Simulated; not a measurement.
A relaxation of cell and atoms of an ordered 8-atom cell of Zn₃CdTe₄ on the rocksalt lattice (I4/mmm) with a plane-wave code, at the level PBE. The starting cell was estimated from covalent radii.

```yaml
crystal:
  lattice:
    - [-2.798478, 2.798478, 5.596956]
    - [2.798478, -2.798478, 5.596956]
    - [2.798478, 2.798478, -5.596956]
  atoms:
    - { symbol: Cd, position: [0.0, 0.0, 0.0] }
    - { symbol: Te, position: [0.75, 0.75, 0.0] }
    - { symbol: Zn, position: [0.25, 0.75, 0.5] }
    - { symbol: Te, position: [0.0, 0.5, 0.5] }
    - { symbol: Zn, position: [0.5, 0.5, 0.0] }
    - { symbol: Te, position: [0.25, 0.25, 0.0] }
    - { symbol: Zn, position: [0.75, 0.25, 0.5] }
    - { symbol: Te, position: [0.5, 0.0, 0.5] }
kpoints:
  mp_grid: { grid: [6, 6, 6] }
hamiltonian:
  xc: pbe
scf:
  occupations: { method: fermi_dirac, width: 0.02 }
relax:
  f_tol: 0.005
  cell: {}
```

In the abridged output below, numbers in square brackets stand for lines, or ends of lines, that were taken out.
```
Pseudopotential: Cd, paw, valence charge 20, recommended cutoff 420 eV (normal)
Pseudopotential: Te, paw, valence charge 16, recommended cutoff 420 eV (normal)
Pseudopotential: Zn, paw, valence charge 12, recommended cutoff 420 eV (normal)
Functional definition: PBE
Crystal: 8 atoms, lattice volume = 175.330 Å³
Basis set: ecut = 420 eV, 3467 PW (Γ)
Bands: 72, of which v1, the nominal top of the filled ones, is band 60 counted from 1 (59 counted from 0)
Symmetry: 16 space group operations
Space group: I4/mmm (ITA 139)
[1]
relax step 1: F+E_penalty+E_count = -46131.97383041 eV  max|allowed force component| = 7.455e-1 eV/Å  Δτ_max = 0.0000 Å  P = +10.564 GPa  Ω = 175.330 Å³
--- Relaxed structure (5 steps of the walk, 5 accepted, 1 SCFs on fresh bases) ---
[2]
```

Problem. Fill in the blanks. They hold the relaxed structure, the count of irreducible k points.

Solution.
```
[1]
k-points: 30 of 216
[2]
  F+E_penalty+E_count = -46132.81667582 eV   max|allowed force component| = 1.029e-3 eV/Å
  cell:  # Å, volume = 202.4558 Å³
    - [-2.941192, 2.941192, 5.850912]
    - [2.941192, -2.941192, 5.850912]
    - [2.941192, 2.941192, -5.850912]
  atoms:
    - { symbol: Cd, position: [0.000000, 0.000000, 0.000000] }
    - { symbol: Te, position: [0.739565, 0.739565, 0.000000] }
    - { symbol: Zn, position: [0.250000, 0.750000, 0.500000] }
    - { symbol: Te, position: [0.000000, 0.500000, 0.500000] }
    - { symbol: Zn, position: [0.500000, 0.500000, 0.000000] }
    - { symbol: Te, position: [0.260435, 0.260435, 0.000000] }
    - { symbol: Zn, position: [0.750000, 0.250000, 0.500000] }
    - { symbol: Te, position: [0.500000, 0.000000, 0.500000] }
```
Only the leading digits can be foreseen; the rest is this run's record.

The walk took 5 steps, besides SCFs solved again on a fresh basis, and changed the volume by +15.5 %. The last SCF, on a fresh basis, lies 105 meV an atom below the first. Final cell: space group I4/mmm (No. 139), tetragonal; a = 5.882 Å, c = 11.702 Å in the conventional setting, 25.31 Å³ an atom. Cd has 6 Te at 2.94–3.05 Å; Te has 5 Zn at 2.80–2.94 Å and 1 Cd at 3.05 Å; Zn has 6 Te at 2.93–2.94 Å; Te has 4 Zn at 2.93–2.94 Å and 2 Cd at 2.94 Å; Zn has 6 Te at 2.80–2.94 Å.

Command: `dft run input.yaml --threads 2 --pin off --max-ram 29491MiB --backend cpu --events-out ev --progress --plain --runs-dir out`. Wall time 42 s on 2 threads of AMD EPYC 7R13 Processor (Zen 3), with other jobs on the host, load about 0.8 per core; peak host memory 0.9 GiB.

Spin-unpolarised throughout. Whether this structure exists isn't addressed.
